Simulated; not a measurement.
All numbers below come from DFT PBE, scalar-relativistic, plane waves, PAW. The screen uses 420 eV, coarse Γ-centred meshes (up to 0.6 Å⁻¹ on the start cell), Gaussian smearing of 0.2 eV, tolerances of 0.08 eV/Å and 0.8 GPa and 16 steps at most, with the symmetry of each start kept. No spin polarisation. Energies are free energies per atom, good to about 0.1 eV/atom between metallic cells, end volumes are rough, and groups of ends are read at 0.1 Å.

Two trial cells of ReP4Au3, not yet relaxed:

A.

```cif
data_structure
_symmetry_space_group_name_H-M 'Im-3m'
_symmetry_Int_Tables_number 229
_cell_length_a 6.7148
_cell_length_b 6.7148
_cell_length_c 6.7148
_cell_angle_alpha 90.000
_cell_angle_beta 90.000
_cell_angle_gamma 90.000
_cell_volume 302.76
loop_
_atom_site_label
_atom_site_type_symbol
_atom_site_symmetry_multiplicity
_atom_site_Wyckoff_symbol
_atom_site_fract_x
_atom_site_fract_y
_atom_site_fract_z
_atom_site_occupancy
Re1 Re 2 a 0.00000 0.00000 0.00000 1
P1 P 8 c 0.25000 0.25000 0.25000 1
Au1 Au 6 b 0.50000 0.00000 0.00000 1
```

B.

```cif
data_structure
_symmetry_space_group_name_H-M 'P4/mmm'
_symmetry_Int_Tables_number 123
_cell_length_a 3.6655
_cell_length_b 3.6655
_cell_length_c 13.6002
_cell_angle_alpha 90.000
_cell_angle_beta 90.000
_cell_angle_gamma 90.000
_cell_volume 182.73
loop_
_atom_site_label
_atom_site_type_symbol
_atom_site_symmetry_multiplicity
_atom_site_Wyckoff_symbol
_atom_site_fract_x
_atom_site_fract_y
_atom_site_fract_z
_atom_site_occupancy
Re1 Re 1 a 0.00000 0.00000 0.00000 1
P1 P 2 h 0.50000 0.50000 0.11783 1
P2 P 2 h 0.50000 0.50000 0.37379 1
Au1 Au 2 g 0.00000 0.00000 0.24937 1
Au2 Au 1 b 0.00000 0.00000 0.50000 1
```

Question: Compare their energies before and after the relaxation.

Answer: As given, A is lower by 0.35 eV/atom. Relaxed, B is lower by 0.26 eV/atom, so the order turns round. A goes from Im-3m at 18.9 Å³/atom to Im-3m at 15.8 Å³/atom and gains 0.21 eV/atom. B goes from P4/mmm at 22.8 Å³/atom to P4/mmm at 16.0 Å³/atom and gains 0.81 eV/atom. The closest pair in A goes from P–Au and Re–P at 2.91 Å to P–Au and Re–P at 2.74 Å. The closest pair in B goes from Re–P at 3.05 Å to Re–P at 2.57 Å. At the end: counting P atoms around Au and Re (those within 1.25 times the shortest such distance or 1.15 times the sum of covalent radii, 1.27 where that leaves under three), A and B both have Re 8, Au 8. The lowest end among all the guesses of this search lies 0.23 eV/atom under the better of the two.

These runs have no spin–orbit coupling, which can matter for Au and Re.

Of two of the runs behind this (PBE cell relaxation; inputs of 8 atoms), the shorter took 5.9 s of wall time and the longer 26 s, on one thread of AMD EPYC 9R45 (Zen 5). Launch command: `dft run input.yaml --threads 1 --pin off --max-ram 2560MiB --backend cpu --events-out ev --progress --plain --runs-dir out`. The hosts were shared with other jobs. The program was a development build.
